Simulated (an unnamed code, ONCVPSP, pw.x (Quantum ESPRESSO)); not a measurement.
pw.x on sc Li: one setting changed

Potential: optimised norm-conserving Vanderbilt (ONCV), ONCVPSP 4.0.1, PBE; core none, reference 1s2 2s0.75; waves: 1s+2s: rc 0.90 bohr, ncon 4, nbas 7, qcut 12.3 1/bohr, 2 projectors; p scattering state at 0.06 Ha: rc 0.70 bohr, ncon 3, nbas 7, qcut 12.6 1/bohr, 1 projector; local part: polynomial inside 0.65 bohr (lpopt 5, dvloc0 4 Ha); core correction: none.

The reference run (k-mesh 12³, cutoffs 160/640 Ry, Fermi–Dirac 0.01 Ry, mixing_beta 0.4, conv_thr 1e-9, no spin) gives -0.07 GPa at 20.588 Å³/atom, where all-electron LAPW gives -0.06 GPa. This run, with its own iteration cap, changes input_dft to pbee, a wrong or extreme entry chosen on purpose.

```
&control
  calculation='scf', prefix='x', pseudo_dir='./', outdir='./tmp', tstress=.true., disk_io='none'
/
&system
  ibrav=0, nat=1, ntyp=1, ecutwfc=160, ecutrho=640, nbnd=8,
  occupations='smearing', smearing='fd', degauss=0.01, input_dft='pbee'
/
&electrons
  conv_thr=1e-09, mixing_beta=0.4, electron_maxstep=70
/
ATOMIC_SPECIES
Li 1.0 Li.UPF
CELL_PARAMETERS angstrom
  2.74076239 0.00000000 0.00000000
  0.00000000 2.74076239 0.00000000
  0.00000000 0.00000000 2.74076239
ATOMIC_POSITIONS crystal
Li 0.0000 0.0000 0.0000
K_POINTS automatic
12 12 12 0 0 0
```

```bash
pw.x < Li.scf.in > Li.scf.out
```

Question: How does the run end?

Answer: It converges in 7 iterations; the free energy moves by +44.29 eV/atom and the pressure by +16.45 GPa. The name is a misspelling that pw.x reads only in part, so most of exchange and correlation is missing and the result is not meaningful.

```
Exchange-correlation= PBEE
     Message from routine setup:
     using ibrav=0 with symmetry is DISCOURAGED, use correct ibrav instead
     lattice parameter (alat)  =       5.1793  a.u.
     unit-cell volume          =     138.9347 (a.u.)^3
     number of electrons       =         3.00
     number of Kohn-Sham states=            8
     kinetic-energy cutoff     =     160.0000  Ry
     charge density cutoff     =     640.0000  Ry
     scf convergence threshold =      1.0E-09
     Exchange-correlation= PBEE
     number of k points=    84  Fermi-Dirac smearing, width (Ry)=  0.0100
     iteration #  1     ecut=   160.00 Ry     beta= 0.40
     total energy              =     -11.61507194 Ry
     estimated scf accuracy    <       0.31141060 Ry
     iteration #  2     ecut=   160.00 Ry     beta= 0.40
     total energy              =     -11.59218307 Ry
     estimated scf accuracy    <       0.05266897 Ry
     iteration #  3     ecut=   160.00 Ry     beta= 0.40
     total energy              =     -11.60292549 Ry
     estimated scf accuracy    <       0.00023747 Ry
     iteration #  4     ecut=   160.00 Ry     beta= 0.40
     total energy              =     -11.60291312 Ry
     estimated scf accuracy    <       0.00004014 Ry
     iteration #  5     ecut=   160.00 Ry     beta= 0.40
     total energy              =     -11.60291619 Ry
     estimated scf accuracy    <       0.00000017 Ry
     iteration #  6     ecut=   160.00 Ry     beta= 0.40
     total energy              =     -11.60291618 Ry
     estimated scf accuracy    <       0.00000008 Ry
     iteration #  7     ecut=   160.00 Ry     beta= 0.40
     the Fermi energy is     7.8407 ev
!    total energy              =     -11.60291619 Ry
     estimated scf accuracy    <          4.6E-10 Ry
     smearing contrib. (-TS)   =      -0.00188320 Ry
     The total energy is F=E-TS. E is the sum of the following terms:
     one-electron contribution =      -9.97626435 Ry
     hartree contribution      =       3.48279394 Ry
     xc contribution           =      -0.17721964 Ry
     ewald contribution        =      -4.93034294 Ry
     convergence has been achieved in   7 iterations
          total   stress  (Ry/bohr**3)                   (kbar)     P=      163.89
     Message from routine punch:
     Nothing written, as per user request (disk_io='none')
```

The run took about 17 s on one core of a shared host (Intel(R) Xeon(R) 6975P-C, 192 threads, 378 GiB, load 54).

Quantum ESPRESSO was version 7.5.
